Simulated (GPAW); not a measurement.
NbW, 2 atoms in the cell. It takes space group Fm-3m (No. 225, cubic). Conventional cell: a = 5.359 Å, b = 5.359 Å, c = 5.359 Å, α = 90.00°, β = 90.00°, γ = 90.00°. Nb (site symmetry m-3m) is surrounded by 6 W at 2.68 Å. W (site symmetry m-3m) is surrounded by 6 Nb at 2.68 Å. The cell was built by a generator and needn't be a form met in nature.

| Quantity | Value |
| --- | --- |
| Program | GPAW 26.7.0 |
| Task | relaxation of cell and atoms |
| Functional | AM05 |
| Potentials or basis | PAW data sets generated in the run's folder for this functional |
| Cutoff | 600 eV |
| Basis | pw |
| k mesh | 6 × 6 × 6 |
| Occupations | fermi-dirac, width 0.05 eV |
| Spin | no spin polarisation |
| Maxiter | 150 |
| Optimizer | BFGS |
| Fmax | 0.02 eV/Å |
| Max steps | 60 |

Potentials or basis: PAW data sets generated in the run's folder for this functional, pw.

Command:

```sh
$ gpaw-setup -f AM05 Nb W
$ OMP_NUM_THREADS=1 python run.py
```

Hardware: 1 thread of Arm Neoverse V2 (shared host).

Problem. How long does it take, and how much memory?

Solution. It took 46 s on 1 thread of Arm Neoverse V2, on a shared host, peak memory 0.18 GiB. Counts: scf iterations 35, plane waves 1303, bands 26, k points 16, ion steps 4.
